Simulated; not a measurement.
**Calculated with an electronic-structure code: GeSeI, relaxation**

The command:

```bash
dft run input.yaml --threads 2 --pin off --max-ram 3584MiB --backend cpu --events-out ev --progress --plain --runs-dir out
```

Input:

```yaml
crystal:
  lattice:
    - [8.63597, 0.0, 0.0]
    - [0.0, 4.09278, 0.0]
    - [-0.644586, 0.0, 9.528692]
  atoms:
    - { symbol: Se, position: [0.097, 0.0389, 0.1814] }
    - { symbol: Se, position: [0.403, 0.5389, 0.3186] }
    - { symbol: Se, position: [0.903, 0.9611, 0.8186] }
    - { symbol: Se, position: [0.597, 0.4611, 0.6814] }
    - { symbol: I, position: [0.2758, 0.4894, 0.9181] }
    - { symbol: I, position: [0.2242, 0.9894, 0.5819] }
    - { symbol: I, position: [0.7242, 0.5106, 0.0819] }
    - { symbol: I, position: [0.7758, 0.0106, 0.4181] }
    - { symbol: Ge, position: [0.3579, 0.1378, 0.1392] }
    - { symbol: Ge, position: [0.1421, 0.6378, 0.3608] }
    - { symbol: Ge, position: [0.6421, 0.8622, 0.8608] }
    - { symbol: Ge, position: [0.8579, 0.3622, 0.6392] }
  symmetry: { tolerance: 0.0003 }
kpoints:
  mp_grid: { grid: [3, 5, 3], shift: [0, 0, 0] }
magnetization:
  spin_polarized: false
scf:
  occupations: { method: fermi_dirac }
  lower_state_search: "off"
hamiltonian:
  pseudopotentials: { kind: paw }
  xc: pbesol
basis:
  ecutwfc: 420
  fft_grid_basis: typed
relax:
  max_steps: 60
  cell: { p_target: 0.0 }
  f_tol: 0.03
output:
  forces: true
  stress: true
  eigenvalues: true
  bader: true
  populations: true
  elf: true
  write_potential: true
  volumetric_format: npy
  dos:
    e_range: [-12, 8]
    de: 0.05
    projected: { site_lists: { Ge: [Ge], I: [I], Se: [Se] } }
checkpoint:
  read: saved_state
```

Origin of the cell: a known structure type with other elements, at an estimated volume, so it need not be a known compound.

The smearing width isn't typed, so it takes its default of 0.1 eV.

The saved state is a converged single point of the same cell.

Excerpt of the output:

```
SCF iter   1: F=—  HF=-68440.241545 eV  Δρ=7.08e-4  dr2=1.96e-3
SCF iter   2: F=—  HF=-68440.242029 eV  Δρ=2.98e-4  dr2=3.85e-4
SCF iter   3: F=—  HF=-68440.241962 eV  Δρ=1.15e-4  dr2=9.12e-5
SCF iter   4: F=—  HF=-68440.242059 eV  Δρ=5.79e-5  dr2=2.03e-5
SCF iter   5: F=—  HF=-68440.242055 eV  Δρ=2.62e-5  dr2=6.36e-6
SCF iter   6: F=—  HF=-68440.242054 eV  Δρ=1.07e-5  dr2=5.53e-7
SCF iter   7: F=-68440.242054 eV  HF=-68440.242054 eV  Δρ=3.76e-6  dr2=8.34e-8
relax step   1: F+E_penalty+E_count = -68440.242053 eV  Δ(F+E_penalty+E_count) = +0.000e0 eV  max|allowed force component| = 1.461e0 eV/Å  Δτ_max = 0.0000 Å  P = +3.288 GPa  Ω = 336.793 Å³  ( […]
relax step   2: F+E_penalty+E_count = -68441.033549 eV  Δ(F+E_penalty+E_count) = -7.915e-1 eV  max|allowed force component| = 5.331e-1 eV/Å  Δτ_max = 0.1944 Å  P = +0.656 GPa  Ω = 335.289 Å³ […]
relax step   3: F+E_penalty+E_count = -68441.536155 eV  Δ(F+E_penalty+E_count) = -5.026e-1 eV  max|allowed force component| = 3.957e-1 eV/Å  Δτ_max = 0.1942 Å  P = -0.605 GPa  Ω = 342.324 Å³ […]
relax step   4: F+E_penalty+E_count = -68441.986103 eV  Δ(F+E_penalty+E_count) = -4.499e-1 eV  max|allowed force component| = 3.028e-1 eV/Å  Δτ_max = 0.1680 Å  P = -0.008 GPa  Ω = 339.810 Å³ […]
relax step   5: F+E_penalty+E_count = -68442.114232 eV  Δ(F+E_penalty+E_count) = -1.281e-1 eV  max|allowed force component| = 1.900e-1 eV/Å  Δτ_max = 0.1927 Å  P = +0.335 GPa  Ω = 345.047 Å³ […]
relax step   6: F+E_penalty+E_count = -68442.220803 eV  Δ(F+E_penalty+E_count) = -1.066e-1 eV  max|allowed force component| = 1.328e-1 eV/Å  Δτ_max = 0.2000 Å  P = +0.464 GPa  Ω = 342.174 Å³ […]
relax step   7: F+E_penalty+E_count = -68442.316288 eV  Δ(F+E_penalty+E_count) = -9.548e-2 eV  max|allowed force component| = 8.179e-2 eV/Å  Δτ_max = 0.1921 Å  P = +0.100 GPa  Ω = 345.065 Å³ […]
relax step   8: F+E_penalty+E_count = -68442.352902 eV  Δ(F+E_penalty+E_count) = -3.661e-2 eV  max|allowed force component| = 8.513e-2 eV/Å  Δτ_max = 0.1947 Å  P = -0.075 GPa  Ω = 343.257 Å³ […]
relax step   9: F+E_penalty+E_count = -68442.357440 eV  Δ(F+E_penalty+E_count) = -4.538e-3 eV  max|allowed force component| = 8.099e-2 eV/Å  Δτ_max = 0.0771 Å  P = +0.223 GPa  Ω = 345.834 Å³ […]
relax step  10: F+E_penalty+E_count = -68442.369589 eV  Δ(F+E_penalty+E_count) = -1.215e-2 eV  max|allowed force component| = 1.325e-2 eV/Å  Δτ_max = 0.0525 Å  P = +0.032 GPa  Ω = 344.684 Å³ […]
relax step  11: F+E_penalty+E_count = -68442.370381 eV  Δ(F+E_penalty+E_count) = -7.918e-4 eV  max|allowed force component| = 1.770e-2 eV/Å  Δτ_max = 0.0183 Å  P = -0.029 GPa  Ω = 344.588 Å³ […]
relax step  12: F+E_penalty+E_count = -68442.370744 eV  Δ(F+E_penalty+E_count) = -3.630e-4 eV  max|allowed force component| = 2.813e-3 eV/Å  Δτ_max = 0.0079 Å  P = +0.009 GPa  Ω = 344.147 Å³ […]
relax step  13: F+E_penalty+E_count = -68442.374938 eV  Δ(F+E_penalty+E_count) = -4.194e-3 eV  max|allowed force component| = 2.772e-3 eV/Å  Δτ_max = 0.0000 Å  P = +0.035 GPa  Ω = 344.147 Å³  stress off target by 9.27e-2 GPa […]
relax step  14: F+E_penalty+E_count = -68442.375228 eV  Δ(F+E_penalty+E_count) = -2.905e-4 eV  max|allowed force component| = 2.435e-3 eV/Å  Δτ_max = 0.0061 Å  P = +0.024 GPa  Ω = 344.748 Å³ […]
relax step  15: F+E_penalty+E_count = -68442.375423 eV  Δ(F+E_penalty+E_count) = -1.946e-4 eV  max|allowed force component| = 1.852e-3 eV/Å  Δτ_max = 0.0057 Å  P = +0.006 GPa  Ω = 345.700 Å³ […]
relax step  16: F+E_penalty+E_count = -68442.375394 eV  Δ(F+E_penalty+E_count) = +2.886e-5 eV  max|allowed force component| = 6.558e-4 eV/Å  Δτ_max = 0.0032 Å  P = +0.000 GPa  Ω = 346.264 Å³ […]
relax step  17: F+E_penalty+E_count = -68442.375689 eV  Δ(F+E_penalty+E_count) = -2.954e-4 eV  max|allowed force component| = 6.707e-4 eV/Å  Δτ_max = 0.0000 Å  P = -0.001 GPa  Ω = 346.264 Å³  stress off target by 1.83e-3 GPa […]
SCF 17 converged in 7 iterations: F = -68442.375689 eV  dr2 = 1.36e-11
basis re-selected at this cell: Δ(F+E_penalty+E_count) = -2.954e-4 eV, ΔP = -0.001 GPa vs the last step (what re-selecting the basis moved, of the pressure what is left beyond the Pulay corre […]
SCF converged after 7 iterations
Free energy (F): -68442.375689 eV
Harris-Foulkes:  -68442.375689 eV  (|F-HF|=1.46e-11)
Internal energy: -68442.189407 eV  (E = F + TS)
E sigma→0 (E₀):  -68442.282548 eV
Entropy (-TS):   -0.186282 eV (-15.524 meV/atom)
Fermi energy:    7.188760 eV
--- Per-component energies (eV) ---
  E_band       = -3718.319366
  E_kinetic    = 1670.768067
  E_local      = -29667.410634  (includes V_loc(G=0)·N_el)
  E_nonlocal   = -1056.553405
  E_hartree    = 14260.330317
  E_xc         = -1219.626627
  E_vxc        = -1161.519080  (∫ρ·V_xc dr)
  E_paw        = -34320.316418  (= ΣΔE_a)
  E_vpaw       = -2024.264026  (= ΣTr[D̂ρ^β])
  E_aug_tail   = -0.001129  (compensation charges beyond the density's cutoff)
  E_ewald      = -18118.733693
  E_core_change = 9.354115  (= ΣΔE_core)
  E_smearing   = -0.186282  (= −TS)
  Σ components = -68442.375689   (vs F -68442.375689, Δ=0.00e0)
--- Forces (eV/Å), atoms counted from 1 ---
  atom   1  Se     0.000671     0.000042    -0.000004
  atom   2  Se    -0.000671     0.000042     0.000004
  atom   3  Se    -0.000671    -0.000042     0.000004
  atom   4  Se     0.000671    -0.000042    -0.000004
  atom   5  I     -0.000134     0.000229     0.000029
  atom   6  I      0.000134     0.000229    -0.000029
  atom   7  I      0.000134    -0.000229    -0.000029
  atom   8  I     -0.000134    -0.000229     0.000029
  atom   9  Ge    -0.000502    -0.000349     0.000428
  atom  10  Ge     0.000502    -0.000349    -0.000428
  atom  11  Ge     0.000502     0.000349    -0.000428
  atom  12  Ge    -0.000502     0.000349     0.000428
  max |Σ_I F_I| component: 1.08e-19 eV/Å
--- Stress (GPa, compression-positive) ---
       -0.001713       0.000000      -0.000231
        0.000000      -0.000045       0.000000
       -0.000231       0.000000      -0.001349
  P = ⅓ Tr σ = -0.0010 GPa (-0.010 kbar)
--- Relaxed structure (15 steps of the walk, 15 accepted, 2 SCFs on fresh bases) ---
  F+E_penalty+E_count = -68442.375689 eV   max|allowed force component| = 6.707e-4 eV/Å   (the final SCF, on the basis selected at the relaxed cell)
  cell:  # Å, volume = 346.2640 Å³
    - [9.382545, 0.0, 0.337303]
    - [0.0, 3.748408, 0.0]
    - [-0.328140, 0.0, 9.833751]
  atoms:
    - { symbol: Se, position: [0.090229, 0.250078, 0.186326] }
    - { symbol: Se, position: [0.409771, 0.750078, 0.313674] }
    - { symbol: Se, position: [0.909771, 0.749922, 0.813674] }
    - { symbol: Se, position: [0.590229, 0.249922, 0.686326] }
    - { symbol: I, position: [0.318610, 0.750016, 0.918384] }
    - { symbol: I, position: [0.181390, 1.250016, 0.581616] }
    - { symbol: I, position: [0.681390, 0.249984, 0.081616] }
    - { symbol: I, position: [0.818610, -0.250016, 0.418384] }
    - { symbol: Ge, position: [0.359040, 0.250095, 0.143809] }
    - { symbol: Ge, position: [0.140960, 0.750095, 0.356191] }
    - { symbol: Ge, position: [0.640960, 0.749905, 0.856191] }
    - { symbol: Ge, position: [0.859040, 0.249905, 0.643809] }
--- Löwdin populations: 12 sites ---
  site symbol       q [e]
     0     Se     16.0869
     1     Se     16.0869
     2     Se     16.0869
     3     Se     16.0869
     4      I     16.9628
     5      I     16.9628
     6      I     16.9628
     7      I     16.9628
     8     Ge     13.8274
     9     Ge     13.8274
    10     Ge     13.8274
    11     Ge     13.8274
  spilling = 0.002614 (of n_electrons = 188.000000)
--- Bader charges: 12 sites ---
  site symbol  charge [e]  shift [e]
     0     Se     -0.4847     0.0011
     1     Se     -0.4847     0.0011
     2     Se     -0.4847     0.0011
     3     Se     -0.4847     0.0011
     4      I     -0.2638     0.0000
     5      I     -0.2638     0.0000
     6      I     -0.2638     0.0000
     7      I     -0.2638     0.0000
     8     Ge      0.7485     0.0011
     9     Ge      0.7485     0.0011
    10     Ge      0.7485     0.0011
    11     Ge      0.7485     0.0011
  estimated error of the sums over rays = 3.3e-4 e
```

Before:

Space group P2_1/c (No. 14); the run's cell has a = 8.636 Å, b = 4.093 Å, c = 9.550 Å, α = 90.00°, β = 93.87°, γ = 90.00°. Shortest distances: Ge–Se 2.35 Å, Ge–I 2.61 Å, Se–Se 3.52 Å, I–Se 3.55 Å, Ge–Ge 3.56 Å.

The relaxed structure.

Space group P2_1/m (No. 11); the run's cell has a = 9.389 Å, b = 3.748 Å, c = 9.839 Å, α = 90.00°, β = 89.85°, γ = 90.00°. Shortest distances: Ge–Se 2.56 Å, Ge–I 2.93 Å, Ge–Ge 3.47 Å.

```
Free energy lowered by                                                                 : 177.8 meV/atom
Volume change                                                                          : 2.81 %
Final pressure                                                                         : 0.00 GPa
Relaxation steps listed                                                                : 17
Formation energy (elements under the same functional, gases as molecules, uncorrected) : -0.194 eV/atom
```

Caveats: no spin-orbit coupling, though heavy elements are present; the k mesh is coarse if the cell is a metal; the relaxation held the start's symmetry, so the end may be a saddle point.

The run took 490 s of wall time on 2 CPU thread(s) of a shared host, from a saved density.
